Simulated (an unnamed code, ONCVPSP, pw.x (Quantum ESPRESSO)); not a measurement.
Equation-of-state test of one ONCV potential (Be)

| Quantity | Value |
| --- | --- |
| Element | beryllium (Be) |
| Generator | ONCVPSP 4.0.1.1 (patched build) |
| Type | optimised norm-conserving Vanderbilt (ONCV) |
| Functional | PBE |
| Relativity | scalar-relativistic |
| Frozen core | [He] |
| Valence charge | 2 |
| Reference configuration | 2s1.75 (charge +0.25) |
| Partial waves | 2s: rc 1.60 bohr, ncon 3, nbas 6, qcut 4.2 1/bohr, 2 projectors, debl 3.8 Ha; p scattering state at 0.41 Ha: rc 1.35 bohr, ncon 4, nbas 8, qcut 5.9 1/bohr, 2 projectors, debl 3.1 Ha; d scattering state at 0.12 Ha: rc 1.70 bohr, ncon 5, nbas 8, qcut 5.8 1/bohr, 2 projectors, debl 0.4 Ha |
| Local potential | polynomial inside 1.05 bohr (lpopt 1, dvloc0 -1 Ha) |
| Core correction | Teter function, fcfact 3.25, rcfact 1.55 |

Atomic tests: cutoffs needed: 6.3 Ha and 8.8 Ha (the cutoffs (Ha) at which the residual kinetic energy of the hardest occupied pseudo-wave falls to 1 and 0.1 mHa per electron) The cutoffs count occupied waves only; projector 2 of the p channel, the hardest unoccupied one, needs 24 Ha at the loose tolerance.; ghost test: no bound ghost flagged; GHOST(+) flagged for s at 199.8 eV; largest excitation error: +23 meV (all-electron minus pseudo) for 2s0 2p1, out of 4 test configurations.

Crystal test: sc Be in pw.x 7.5, no spin, 15³ k-points, Fermi–Dirac smearing 0.01 Ry, cutoffs 50/200 Ry. The reference is all-electron LAPW (unnamed code) with the same functional, mesh and smearing; V0 and B0 come from Birch–Murnaghan fits to the pressures at five volumes. Errors are pseudo minus all-electron; Δ is the rms difference of the E(V) curves that follow from these fits, minima aligned, over ±6 % about the mean V0. Mesh and smearing are coarse, so the numbers serve the comparison and aren't converged zero-temperature values; the lattice is a test structure that the element need not adopt.

All-electron: a0 = 2.173 Å (V0 = 10.26 Å³/atom), B0 = 75.0 GPa.

**Question.** How far does the potential miss the all-electron equation of state?

**Answer.** mean pressure error (GPa): -0.71; a0 (Å): 2.167; a0 error (%): -0.31; B0 error (%): +1.4; Δ (meV/atom): 1.6.

```csv
V (Å³/atom),P all-electron (GPa),P pseudo (GPa)
9.631,5.30,4.52
9.885,3.01,2.26
10.138,0.95,0.23
10.391,-0.91,-1.59
10.645,-2.57,-3.22
```

**Question.** At the middle volume, how do free energy and pressure move when the wave cutoff is lowered (ecutrho kept at four times it)?

**Answer.**

| cutoff (Ry) | shift of F (meV/atom) | shift of P (GPa) |
| --- | --- | --- |
| 22 | +49.0 | -1.37 |
| 30 | +10.8 | -0.64 |
| 40 | +0.5 | -0.04 |

Input at the middle volume:

```
&control
  calculation='scf', prefix='x', pseudo_dir='./', outdir='./tmp', tstress=.true., disk_io='none'
/
&system
  ibrav=0, nat=1, ntyp=1, ecutwfc=50, ecutrho=200, nbnd=8,
  occupations='smearing', smearing='fd', degauss=0.01
/
&electrons
  conv_thr=1e-09, mixing_beta=0.4, electron_maxstep=70
/
ATOMIC_SPECIES
Be 1.0 Be.UPF
CELL_PARAMETERS angstrom
  2.16429985 0.00000000 0.00000000
  0.00000000 2.16429985 0.00000000
  0.00000000 0.00000000 2.16429985
ATOMIC_POSITIONS crystal
Be 0.0000 0.0000 0.0000
K_POINTS automatic
15 15 15 0 0 0
```

```bash
pw.x < Be.scf.in > Be.scf.out
```

Lines of the output:

```
Message from routine setup:
     using ibrav=0 with symmetry is DISCOURAGED, use correct ibrav instead
     lattice parameter (alat)  =       4.0899  a.u.
     unit-cell volume          =      68.4146 (a.u.)^3
     number of electrons       =         2.00
     number of Kohn-Sham states=            8
     kinetic-energy cutoff     =      50.0000  Ry
     charge density cutoff     =     200.0000  Ry
     scf convergence threshold =      1.0E-09
     Exchange-correlation= PBE
     number of k points=   120  Fermi-Dirac smearing, width (Ry)=  0.0100
     iteration #  1     ecut=    50.00 Ry     beta= 0.40
     c_bands:  2 eigenvalues not converged
     total energy              =      -2.33622245 Ry
     estimated scf accuracy    <       0.00007331 Ry
     iteration #  2     ecut=    50.00 Ry     beta= 0.40
     total energy              =      -2.33628839 Ry
     estimated scf accuracy    <       0.00002688 Ry
     iteration #  3     ecut=    50.00 Ry     beta= 0.40
     total energy              =      -2.33629043 Ry
     estimated scf accuracy    <       0.00000003 Ry
     iteration #  4     ecut=    50.00 Ry     beta= 0.40
     the Fermi energy is     5.7265 ev
!    total energy              =      -2.33629050 Ry
     estimated scf accuracy    <          2.1E-10 Ry
     smearing contrib. (-TS)   =      -0.00174535 Ry
     The total energy is F=E-TS. E is the sum of the following terms:
     one-electron contribution =       1.70850334 Ry
     hartree contribution      =       0.00474549 Ry
     xc contribution           =      -1.27288611 Ry
     ewald contribution        =      -2.77490788 Ry
     convergence has been achieved in   4 iterations
          total   stress  (Ry/bohr**3)                   (kbar)     P=        2.34
     Message from routine punch:
     Nothing written, as per user request (disk_io='none')
```

The run at the middle volume (120 k-points, 4 iterations) took about 4 s on one core of a shared host (Neoverse-N1, 64 threads, 124 GiB, load 55).
